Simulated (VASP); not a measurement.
VASP 6.6.1 run: GeSe

INCAR

```
GGA = PE
LCHARG = .FALSE.
NSW = 0
ENCUT = 520
SIGMA = 0.02
NELM = 120
ISIF = 2
LREAL = .FALSE.
IBRION = -1
NBANDS = 17
ISMEAR = -1
LASPH = .TRUE.
EDIFF = 1E-7
LWAVE = .FALSE.
PREC = Medium
```

KPOINTS

```
KPOINTS created by Atomic Simulation Environment
0
Gamma
8 8 8
0 0 0
```

POSCAR

```
Ge Se
 1.0000000000000000
     0.0352723156000000    2.8180539752999998    2.8180539752999998
     2.8180539752999998    0.0352723156000000    2.8180539752999998
     2.8180539752999998    2.8180539752999998    0.0352723156000000
 Ge  Se
   1   1
Cartesian
  0.0000000000000000  0.0000000000000000  0.0000000000000000
  2.8356901331000004  2.8356901331000004  2.8356901331000004
```

The recommended PBE PAW datasets give the neutral cell 20 valence electrons.

Command

```
mpirun -np 1 vasp_std
```

Question: How does this run end, and what does it give?

Answer: It converged. Results: gap between bands v and c on the k mesh 0.01 eV; least direct gap on the k mesh 0.17 eV; pressure 2.1 GPa. Band v is the last that the valence electrons fill when counted band by band, and c is the next.

OSZICAR

```
N       E                     dE             d eps       ncg     rms          rms(c)
DAV:   1     0.118655465785E+03    0.11866E+03   -0.10214E+04  2422   0.244E+03
DAV:   2     0.560680430390E+01   -0.11305E+03   -0.10884E+03  2490   0.457E+02
DAV:   3    -0.816352094706E+01   -0.13770E+02   -0.13678E+02  2521   0.995E+01
DAV:   4    -0.851856642502E+01   -0.35505E+00   -0.35476E+00  2744   0.159E+01
DAV:   5    -0.852273551351E+01   -0.41691E-02   -0.41689E-02  2718   0.207E+00    0.317E+00
DAV:   6    -0.843434964673E+01    0.88386E-01   -0.22816E-01  3256   0.310E+00    0.192E+00
DAV:   7    -0.843571460110E+01   -0.13650E-02   -0.43256E-02  2507   0.102E+00    0.889E-01
DAV:   8    -0.843755586678E+01   -0.18413E-02   -0.54746E-03  2921   0.851E-01    0.104E-01
DAV:   9    -0.843747003703E+01    0.85830E-04   -0.75948E-04  3184   0.355E-01    0.353E-02
DAV:  10    -0.843750279355E+01   -0.32757E-04   -0.92760E-05  2637   0.635E-02    0.108E-02
DAV:  11    -0.843750440679E+01   -0.16132E-05   -0.19617E-05  3130   0.613E-02    0.240E-03
DAV:  12    -0.843750441090E+01   -0.41132E-08   -0.11890E-06  2860   0.107E-02    0.172E-03
DAV:  13    -0.843750419582E+01    0.21508E-06   -0.11679E-07  2201   0.481E-03    0.497E-04
DAV:  14    -0.843750414191E+01    0.53911E-07   -0.29154E-08  1327   0.990E-04
   1 F= -.84375041E+01 E0= -.84374165E+01  d E =-.175328E-03
```

On sound settings PBE gives a gap of 0.01 eV on its mesh and a pressure of 2.1 GPa for the intended cell.

Timing: the VASP run behind this (2 atoms in its input) took 17 s of wall time on one MPI rank of Intel Xeon Platinum 8488C. The host was shared, so the time is rough.
